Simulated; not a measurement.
This LiTa₂O₃ structure is the end of a relaxation. The cell was found from a structure generator's guess, not taken from experiment.

Computed with an electronic-structure code, DFT PBE, scalar-relativistic, plane waves, PAW. Cutoff 420 eV, Γ-centred mesh, Gaussian smearing, no spin polarisation.

```xyz
12
Lattice="5.5519 0.0000 0.0000 0.0000 5.5519 0.0000 0.0000 0.0000 5.5519" Properties=species:S:1:pos:R:3 pbc="T T T"
Li    0.0000    0.0000    0.0000
Li    2.7760    2.7760    2.7760
Ta    1.3880    1.3880    1.3880
Ta    4.1640    4.1640    1.3880
Ta    4.1640    1.3880    4.1640
Ta    1.3880    4.1640    4.1640
O     4.1640    2.7760    0.0000
O     1.3880    2.7760    0.0000
O     0.0000    4.1640    2.7760
O     0.0000    1.3880    2.7760
O     2.7760    0.0000    4.1640
O     2.7760    0.0000    1.3880
```

Energies over the elements count from the elements' standard structures at the same level (O₂ as a molecule), with no fitted energy shifts.

Question: Find its symmetry and describe it.

Answer: P4_232 (No. 208). Conventional cell: a = 5.552 Å. Li has 4 Ta at 2.40 Å and 12 O at 3.10 Å; Ta has 3 O at 1.96 Å and 2 Li at 2.40 Å; O is surrounded by 2 Ta at 1.96 Å, 2 O at 2.78 Å and 4 Li at 3.10 Å.

Question: How far does it lie from the elements in energy?

Answer: −1.09 eV/atom. Whether it is stable depends on the other phases of the system, which aren't compared here.

Question: Is it a metal?

Answer: Yes, bands cross the Fermi level on the 8×8×8 mesh.

The last run used an 8×8×8 mesh for its 12-atom cell and Gaussian smearing of 0.10 eV. These runs have no spin–orbit coupling, which can matter for Ta. A structure relaxed within its symmetry needn't be a true minimum.

Wall times with 12 atoms in the input, where recorded: PBE single point (3 runs), 15 to 78 s each; PBE cell relaxation (2 runs), 3 to 3.6 min each. They ran on one thread of Intel Xeon at 2.5 GHz (Skylake/Cascade Lake). Launch command: `dft run input.yaml --threads 1 --pin off --max-ram 2560MiB --backend cpu --events-out ev --progress --plain --runs-dir out`. Each time covers all that its run computed. The hosts were shared with other jobs. The program was a development build.
